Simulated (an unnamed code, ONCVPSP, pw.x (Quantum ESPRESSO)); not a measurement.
## tungsten: does the ONCV potential hold in the solid?

* Element: W
* Generator: ONCVPSP 4.0.1.1 (patched build)
* Type: optimised norm-conserving Vanderbilt (ONCV)
* Functional: PBE
* Relativity: scalar-relativistic
* Frozen core: [Kr] 4d10 4f14
* Valence charge: 14
* Reference configuration: 5s2 5p6 5d4 6s1.75 (charge +0.25)
* Partial waves: 5s+6s: rc 1.60 bohr, ncon 4, nbas 8, qcut 9.2 1/bohr, 2 projectors; 5p: rc 1.50 bohr, ncon 4, nbas 7, qcut 9.1 1/bohr, 1 projector; 5d: rc 1.70 bohr, ncon 3, nbas 6, qcut 6.1 1/bohr, 2 projectors, debl 2.2 Ha
* Local potential: polynomial inside 1.00 bohr (lpopt 4, dvloc0 1 Ha)
* Core correction: Teter function, parameters optimised by the program

Atomic tests: cutoffs needed: 29 Ha and 34 Ha (the cutoffs (Ha) at which the residual kinetic energy of the hardest occupied pseudo-wave falls to 1 and 0.1 mHa per electron); ghost test: no bound ghost flagged; GHOST(+) flagged for s at 219.5 eV; largest excitation error: -11 meV (all-electron minus pseudo) for 5s2 5p6 5d5 6s0, out of 4 test configurations.

Crystal test: fcc W in pw.x 7.5, no spin, 14³ k-points, Fermi–Dirac smearing 0.01 Ry, cutoffs 80/320 Ry. The lattice is a test structure that the element need not adopt, and mesh and smearing are coarse.

pw.x input:

```
&control
  calculation='scf', prefix='x', pseudo_dir='./', outdir='./tmp', tstress=.true., disk_io='none'
/
&system
  ibrav=0, nat=1, ntyp=1, ecutwfc=80, ecutrho=320, nbnd=15,
  occupations='smearing', smearing='fd', degauss=0.01
/
&electrons
  conv_thr=1e-09, mixing_beta=0.4, electron_maxstep=70
/
ATOMIC_SPECIES
W 1.0 W.UPF
CELL_PARAMETERS angstrom
  0.00000000 2.01972156 2.01972156
  2.01972156 0.00000000 2.01972156
  2.01972156 2.01972156 0.00000000
ATOMIC_POSITIONS crystal
W 0.0000 0.0000 0.0000
K_POINTS automatic
14 14 14 0 0 0
```

```bash
pw.x < W.scf.in > W.scf.out
```

**Question.** How does the run end?

**Answer.** It converges; the pressure is -4.73 GPa against -0.06 GPa from all-electron LAPW. This is a poor potential for the solid. The log shows:

```
     number of electrons       =        14.00
     number of Kohn-Sham states=           15
     kinetic-energy cutoff     =      80.0000  Ry
     charge density cutoff     =     320.0000  Ry
     scf convergence threshold =      1.0E-09
     Exchange-correlation= PBE
     number of k points=   104  Fermi-Dirac smearing, width (Ry)=  0.0100
     iteration #  1     ecut=    80.00 Ry     beta= 0.40
     total energy              =    -150.61883646 Ry
     estimated scf accuracy    <       0.12472686 Ry
     iteration #  2     ecut=    80.00 Ry     beta= 0.40
     total energy              =    -150.62139403 Ry
     estimated scf accuracy    <       0.01488904 Ry
     iteration #  3     ecut=    80.00 Ry     beta= 0.40
     total energy              =    -150.62407499 Ry
     estimated scf accuracy    <       0.00047910 Ry
     iteration #  4     ecut=    80.00 Ry     beta= 0.40
     total energy              =    -150.62410687 Ry
     estimated scf accuracy    <       0.00004804 Ry
     iteration #  5     ecut=    80.00 Ry     beta= 0.40
     total energy              =    -150.62411852 Ry
     estimated scf accuracy    <       0.00000019 Ry
     iteration #  6     ecut=    80.00 Ry     beta= 0.40
     total energy              =    -150.62411865 Ry
     estimated scf accuracy    <       0.00000003 Ry
     iteration #  7     ecut=    80.00 Ry     beta= 0.40
     the Fermi energy is    21.1412 ev
!    total energy              =    -150.62411866 Ry
     estimated scf accuracy    <          5.0E-10 Ry
     smearing contrib. (-TS)   =      -0.00528293 Ry
     The total energy is F=E-TS. E is the sum of the following terms:
     one-electron contribution =     -17.00536594 Ry
     hartree contribution      =      16.37110461 Ry
     xc contribution           =     -32.26139507 Ry
     ewald contribution        =    -117.72317934 Ry
     convergence has been achieved in   7 iterations
          total   stress  (Ry/bohr**3)                   (kbar)     P=      -47.29
     Message from routine punch:
     Nothing written, as per user request (disk_io='none')
```

Cost: one of the runs behind this, made with ONCVPSP, needed 9.9 s on one thread of Arm Neoverse N1. Command: `oncvpsp.x < W.dat > W.out`. The machine was shared with other jobs, which can slow a run.
